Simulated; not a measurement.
All numbers below come from an electronic-structure code, DFT PBE, scalar-relativistic, plane waves, PAW. Settings: cutoff 420 eV, Γ-centred meshes spaced at most about 0.3 Å⁻¹ (2π included), Gaussian smearing. No spin polarisation.

These are static total energies at zero pressure.

Question: Order these relaxed structures of LiSnF₃ by energy, lowest first, with the energy over the lowest of them.
1.

```xyz
5
Lattice="2.9089 1.6795 2.4987 -2.9089 1.6795 2.4987 0.0000 -3.3590 2.4987" Properties=species:S:1:pos:R:3 pbc="T T T"
Li    0.0000    0.0000    7.3290
Sn    0.0000    0.0000    3.0136
F    -1.3758    0.7943    1.5618
F     0.0000   -1.5887    1.5618
F     1.3758    0.7943    1.5618
```

2.

```xyz
5
Lattice="4.6750 0.0000 0.0000 0.0000 4.6750 0.0000 0.0000 0.0000 4.6750" Properties=species:S:1:pos:R:3 pbc="T T T"
Li    2.3375    2.3375    2.3375
Sn    0.0000    0.0000    0.0000
F     0.0000    0.0000    2.3375
F     0.0000    2.3375    0.0000
F     2.3375    0.0000    0.0000
```

Answer: 1 (0 meV/atom), 2 (463 meV/atom). Forms: cell 1 R3m; cell 2 cubic perovskite type, Pm-3m. Counting F atoms around Li and Sn (those within 1.25 times the shortest such distance or 1.15 times the sum of covalent radii; a plus sign parts nearer from farther groups; the shortest distance is added where it is long for a bond): cell 1 has Li 3+3, Sn 3; cell 2 has Li 12 from 3.3 Å, Sn 6 from 2.3 Å. Origin: cell 1, invented, then shaken at random and relaxed again; cell 2, invented.

Cells relaxed within their symmetry can be saddle points. Some types were kept out of the candidates beforehand, so the set may lack a known form.
